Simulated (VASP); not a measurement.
# Settings for GaSb: bands with their orbital characters

GaSb, F-43m (no. 216), 2 atoms in the cell. R2SCAN, projected bands; PAW potentials Sb, Ga_d (PBE set). VASP 6.6.1.

Wanted: smallest gap over path and mesh within 0.01 eV; orbital make-up of the valence top within 0.02; orbital make-up of the conduction bottom within 0.02.

POSCAR:
```
GaSb
1.0
    0.0000000000      3.0590000000      3.0590000000
    3.0590000000      0.0000000000      3.0590000000
    3.0590000000      3.0590000000      0.0000000000
Sb Ga
1 1
Direct
    0.7500000000      0.7500000000      0.7500000000
    0.0000000000      0.0000000000      0.0000000000
```

The series start from Cutoff ENCUT (eV): 500; k mesh: 6 × 6 × 6; PREC: Accurate; Solver at the extra k points: default. Each series keeps the choices made before it, and each single choice may use up half of a tolerance.

## Cutoff ENCUT (eV)

| Cutoff ENCUT (eV) | Smallest gap over path and mesh (eV) | Orbital make-up of the valence top, largest deviation | Orbital make-up of the conduction bottom, largest deviation | Time (s) |
|---|---|---|---|---|
| 300 | 0.449 | 0.001 | 0.000 | 37 |
| 400 | 0.449 | 0.001 | 0.000 | 57 |
| 500 | 0.449 | 0.001 | 0.000 | 81 |
| 700 (reference) | 0.449 | 0.000 | 0.000 | 166 |

## k mesh

| k mesh | Smallest gap over path and mesh (eV) | Orbital make-up of the valence top, largest deviation | Orbital make-up of the conduction bottom, largest deviation | Time (s) |
|---|---|---|---|---|
| 3 × 3 × 3 | 0.447 | 0.005 | 0.000 | 29 |
| 4 × 4 × 4 | 0.448 | 0.003 | 0.000 | 32 |
| 6 × 6 × 6 | 0.449 | 0.002 | 0.000 | 37 |
| 8 × 8 × 8 | 0.449 | 0.002 | 0.000 | 43 |
| 11 × 11 × 11 (reference) | 0.449 | 0.000 | 0.000 | 56 |

## PREC

| PREC | Smallest gap over path and mesh (eV) | Orbital make-up of the valence top, largest deviation | Orbital make-up of the conduction bottom, largest deviation | Time (s) |
|---|---|---|---|---|
| Accurate | 0.447 | 0.000 | 0.000 | 29 |
| Normal | 0.446 | 0.001 | 0.000 | 18 |
| Single | 0.456 | 0.000 | 0.000 | 26 |

## Solver at the extra k points

| Solver at the extra k points | Smallest gap over path and mesh (eV) | Orbital make-up of the valence top, largest deviation | Orbital make-up of the conduction bottom, largest deviation | Time (s) |
|---|---|---|---|---|
| default | 0.446 | 0.000 | 0.000 | 18 |
| KPOINTS_OPT_MODE 2 | 0.446 | 0.000 | 0.000 | 47 |
| KPOINTS_OPT_NKBATCH 4 | 0.446 | 0.000 | 0.000 | 17 |

## Question

The rows run from the loosest to the tightest (no order: PREC, solver at the extra k points). For each series: choose the loosest value from which every tighter one stays within half of the tolerance; where there is no order, keep the first row unless others stay within half of the tolerance and take at least 30 % less time, and then take the fastest.

## Answer

- Cutoff ENCUT (eV): 300
- k mesh: 3 × 3 × 3
- PREC: Normal
- Solver at the extra k points: default

## All choices together

| Input | Smallest gap over path and mesh (eV) | Orbital make-up of the valence top, largest deviation | Orbital make-up of the conduction bottom, largest deviation | Time (s) |
|---|---|---|---|---|
| program defaults, k points 0.5 per Å apart (naive) | 0.442 | 0.002 | 0.000 | 14 |
| chosen settings | 0.446 | 0.006 | 0.000 | 18 |
| reference settings throughout | 0.449 | 0.000 | 0.000 | 252 |

The tolerance is met.

## The input

INCAR:
```
SYSTEM = GaSb
PREC = Normal
ENCUT = 300
EDIFF = 1E-6
ISMEAR = 0
SIGMA = 0.02
LASPH = .True.
LREAL = .False.
ALGO = Normal
NELM = 120
LWAVE = .False.
LCHARG = .False.
NBANDS = 16
KPAR = 2
METAGGA = R2SCAN
LMIXTAU = .True.
LORBIT = 11
```

KPOINTS:
```
Automatic mesh
0
Gamma
  3 3 3
  0 0 0
```

KPOINTS_OPT:
```
path GXWKGLUWLK,UX
10
line-mode
reciprocal
 0.0000000000  0.0000000000  0.0000000000  G
 0.5000000000  0.0000000000  0.5000000000  X

 0.5000000000  0.0000000000  0.5000000000  X
 0.5000000000  0.2500000000  0.7500000000  W

 0.5000000000  0.2500000000  0.7500000000  W
 0.3750000000  0.3750000000  0.7500000000  K

 0.3750000000  0.3750000000  0.7500000000  K
 0.0000000000  0.0000000000  0.0000000000  G

 0.0000000000  0.0000000000  0.0000000000  G
 0.5000000000  0.5000000000  0.5000000000  L

 0.5000000000  0.5000000000  0.5000000000  L
 0.6250000000  0.2500000000  0.6250000000  U

 0.6250000000  0.2500000000  0.6250000000  U
 0.5000000000  0.2500000000  0.7500000000  W

 0.5000000000  0.2500000000  0.7500000000  W
 0.5000000000  0.5000000000  0.5000000000  L

 0.5000000000  0.5000000000  0.5000000000  L
 0.3750000000  0.3750000000  0.7500000000  K

 0.6250000000  0.2500000000  0.6250000000  U
 0.5000000000  0.0000000000  0.5000000000  X
```

Commands:
```
cat potpaw_PBE.64/Sb/POTCAR potpaw_PBE.64/Ga_d/POTCAR > POTCAR
mpirun -np 2 vasp_std > vasp.out
```

The naive input happens to agree within the tolerance here, in 14 s.

Limits: spin-orbit coupling is left out, which changes bands, gaps and masses where heavy elements take part.

The chosen input took VASP 6.6.1 18 s on 2 cores (AMD EPYC 9R45 (Zen 5)), a shared host.

## An input that fails: projection on spheres without radii

It ends without the result that was asked for.

Changes against the starting input:
```
- LORBIT = 11
+ LORBIT = 1
```
